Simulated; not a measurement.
**Structure search for Ti2RuC3**

All numbers below come from an electronic-structure code, DFT PBE, scalar-relativistic, plane waves, PAW. Settings: cutoff 420 eV, Γ-centred meshes spaced at most about 0.3 Å⁻¹, and about 0.25 Å⁻¹ or finer for metals (2π included), Gaussian smearing. No spin polarisation.

The zero of energy is the elements' standard structures at the same level; no fitted shifts are applied.

These are static total energies at zero pressure. Larger cells and other orderings weren't all tried, so the list isn't exhaustive. For metals, differences of a few meV/atom aren't resolved. The reference form of C is held partly by dispersion forces, which this level lacks.

Invented guesses were relaxed alike, and ends that match in structure were merged. ΔE counts from the first row. Coordination counts C atoms around Ru and Ti (those within 1.25 times the shortest such distance or 1.15 times the sum of covalent radii).

```tsv
#	reached from	type and space group	atoms	Å³/atom	coordination	ΔE (meV/atom)	gap on mesh (eV)
1	a cell proposed by chemical analogy	P-3m1 (No. 164)	6	10.1	Ti 6, Ru 6	0	0.00
2	a cell proposed by chemical analogy	Immm (No. 71)	6	10.0	Ti 6, Ru 6	0	0.00
3	a cell proposed by chemical analogy	I4/mmm (No. 139)	6	10.0	Ti 6, Ru 6	17	0.00
4	Zr2Ga3Cu type (Cm)	Cm (No. 8)	6	10.0	Ti 7, Ru 4	115	0.00
```

The first two are tied within the noise. The first: Space group P-3m1 (No. 164), trigonal, a = 3.108 Å, c = 7.220 Å. Around Ti lie 6 C at 2.16–2.19 Å and 3 Ru at 2.96 Å; Ru has 6 C at 2.13 Å and 6 Ti at 2.96 Å; C on a site of symmetry -3m has 6 Ti at 2.19 Å; around C on a site of symmetry 3m lie 3 Ru at 2.13 Å and 3 Ti at 2.16 Å. Its energy over the elements is −0.27 eV/atom. A negative formation energy is needed for stability but isn't enough: competing phases decide. An observed structure of this formula, if there is one, may be missing.

```xyz
6
Lattice="3.1083 0.0000 0.0000 -1.5542 2.6919 0.0000 0.0000 0.0000 7.2199" Properties=species:S:1:pos:R:3 pbc="T T T"
Ti    0.0000    1.7946    4.8613
Ti    1.5542    0.8973    2.3586
Ru    0.0000    0.0000    0.0000
C     0.0000    0.0000    3.6099
C     0.0000    1.7946    1.1538
C     1.5542    0.8973    6.0661
```

The second: Space group Immm (No. 71), orthorhombic, a = 3.089 Å, b = 4.338 Å, c = 8.963 Å. Around Ti lie 6 C at 2.13–2.17 Å, 5 Ru at 2.97–3.06 Å and 7 Ti at 3.01–3.09 Å; Ru has 6 C at 2.16–2.17 Å and 10 Ti at 2.97–3.06 Å; C on a site of symmetry mm2 has 4 Ti at 2.13–2.17 Å and 2 Ru at 2.16 Å; C on a site of symmetry mmm is surrounded by 4 Ti at 2.16 Å and 2 Ru at 2.17 Å. Counting C atoms around Ru and Ti, the first and the second both have Ti 6, Ru 6. Cells relaxed within their symmetry can be saddle points.

```yaml
crystal:
  lattice:
    - [-1.54459, 2.16912, 4.48136]
    - [1.54459, -2.16912, 4.48136]
    - [1.54459, 2.16912, -4.48136]
  atoms:
    - { symbol: Ti, position: [0.33186, 0.33186, 0.00000] }
    - { symbol: Ti, position: [0.66814, 0.66814, 0.00000] }
    - { symbol: Ru, position: [0.00000, 0.00000, 0.00000] }
    - { symbol: C, position: [0.16882, 0.66882, 0.50000] }
    - { symbol: C, position: [0.83118, 0.33118, 0.50000] }
    - { symbol: C, position: [0.50000, 0.00000, 0.50000] }
```
